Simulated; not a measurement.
This Sc₂AlN₃ structure is the end of a relaxation. The cell was found from a structure generator's guess, not taken from experiment.

All numbers below come from an electronic-structure code, DFT PBE, scalar-relativistic, plane waves, PAW. Cutoff 420 eV, Γ-centred mesh, Gaussian smearing, no spin polarisation.

```xyz
6
Lattice="3.3347 0.0000 0.0000 -1.6673 2.8879 0.0000 0.0000 0.0000 8.2777" Properties=species:S:1:pos:R:3 pbc="T T T"
Sc    0.0000    1.9253    5.5793
Sc    1.6673    0.9626    2.6900
Al    0.0000    0.0000    0.0292
N     0.0000    1.9253    7.7175
N     1.6673    0.9626    4.8153
N     0.0000    0.0000    1.9323
```

Energies over the elements count from the elements' standard structures at the same level (N₂ as a molecule), with no fitted energy shifts.

Problem. Find its symmetry and describe it.

Solution. P3m1 (No. 156), with Sc and Al ordered on zinc blende sites. Conventional cell: a = 3.335 Å, c = 8.278 Å. Sc on its first site has 4 N at 2.07–2.14 Å; around Sc on its second site lie 4 N at 2.07–2.13 Å; Al has 4 N at 1.90–2.01 Å; N on its first site has 3 Al at 2.01 Å and 1 Sc at 2.14 Å; 2 more sites not described.

Problem. What is its formation energy per atom?

Solution. −1.427 eV/atom.

Problem. Is it a metal?

Solution. No, the gap on the 12×12×4 mesh is 2.67 eV.

The last run used a 12×12×4 mesh (in the run's order of axes) for its 6-atom cell and Gaussian smearing of 0.02 eV. Kohn–Sham gaps at this level usually fall short of measured ones. A structure relaxed within its symmetry needn't be a true minimum. Another cell of Sc2AlN3 relaxed alike, in P-3m1, lies 169 meV/atom lower, so this cell isn't the stable form at this level.

Wall time of the runs with 6 atoms in the input, where recorded: PBE single point, 5.4 s; PBE cell relaxation (3 runs), 32 to 68 s each. They ran on one thread of AMD EPYC (Zen 3). Launch command: `dft run input.yaml --threads 1 --pin off --max-ram 2560MiB --backend cpu --events-out ev --progress --plain --runs-dir out`. Each time covers all that its run computed. The hosts were shared, so the times are rough. The program was a development build.
